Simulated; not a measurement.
**Sc₂SnSe₅: from a guess to a relaxed structure**

Level of theory: DFT PBE, scalar-relativistic, plane waves, PAW. Cutoff 420 eV, Gaussian smearing, Γ-centred meshes. Cell and atoms relax first on a coarse mesh, the cell is then made exact in the group found at 0.06 to 0.08 Å, and last on a converged mesh; the steps can't lower the symmetry of their start. No spin polarisation.

The guess for Sc₂SnSe₅ was proposed by analogy with related compounds (P-3m1, No. 164). Its size is a guess.

```xyz
8
Lattice="3.8500 0.0000 0.0000 -1.9250 3.3342 0.0000 0.0000 0.0000 15.6000" Properties=species:S:1:pos:R:3 pbc="T T T"
Sc    1.9250    1.1114    6.1620
Sc    0.0000    2.2228    9.4380
Sn    0.0000    0.0000    0.0000
Se    1.9250    1.1114    1.5288
Se    0.0000    2.2228   14.0712
Se    0.0000    2.2228    4.6800
Se    1.9250    1.1114   10.9200
Se    0.0000    0.0000    7.8000
```

The zero of energy is the elements' standard structures at the same level; no fitted shifts are applied. The references include grey tin.

Problem. Where does the relaxation end?

Solution. The symmetry stays P-3m1 (No. 164). The volume per atom grows by 13.5 %, from 25.0 to 28.4 Å³. The shortest distance goes from 2.67 Å (Sc–Se) to 2.61 Å (Sc–Se). The ratio c/a of the conventional cell changes by a factor of 1.11. Conventional cell: a = 3.877 Å, c = 17.456 Å. Around Sc lie 3 Se at 2.61 Å and 3 Se at 2.86 Å; around Sn lie 6 Se at 2.75 Å; Se on a site of symmetry 3m has 3 Sn at 2.75 Å; Se on a second site of symmetry 3m has 3 Sc at 2.61 Å; Se on a site of symmetry -3m has 6 Sc at 2.86 Å.

```cif
data_structure
_symmetry_space_group_name_H-M 'P-3m1'
_symmetry_Int_Tables_number 164
_cell_length_a 3.8768
_cell_length_b 3.8768
_cell_length_c 17.4561
_cell_angle_alpha 90.000
_cell_angle_beta 90.000
_cell_angle_gamma 120.000
_cell_volume 227.20
loop_
_atom_site_label
_atom_site_type_symbol
_atom_site_symmetry_multiplicity
_atom_site_Wyckoff_symbol
_atom_site_fract_x
_atom_site_fract_y
_atom_site_fract_z
_atom_site_occupancy
Sc1 Sc 2 d 0.66667 0.33333 0.39766 1
Sn1 Sn 1 a 0.00000 0.00000 0.00000 1
Se1 Se 2 d 0.66667 0.33333 0.09126 1
Se2 Se 2 d 0.33333 0.66667 0.32041 1
Se3 Se 1 b 0.00000 0.00000 0.50000 1
```

Problem. Give its energy and gap.

Solution. The energy over the elements is −1.167 eV/atom. The gap on the 12×12×2 mesh of the 8-atom cell is 0.79 eV.

Whether it is stable depends on the other phases of the system, which aren't compared here.

The last run used Gaussian smearing of 0.02 eV. Weakly bound directions are ill-defined at this level, which has no dispersion term. Kohn–Sham gaps at this level usually fall short of measured ones. The reference form of Se is held partly by dispersion forces, which this level lacks. A later test with randomly moved atoms came back to the same energy, though modes that don't fit the test's cell weren't probed.

Of two of the runs behind this (PBE cell relaxation; inputs of 8 atoms), the shorter took 16 s of wall time and the longer 2.5 min, on one thread of Intel Xeon 6975P-C (Granite Rapids). Launch command: `dft run input.yaml --threads 1 --pin off --max-ram 2560MiB --backend cpu --events-out ev --progress --plain --runs-dir out`. The hosts were shared, and the program was a development build.
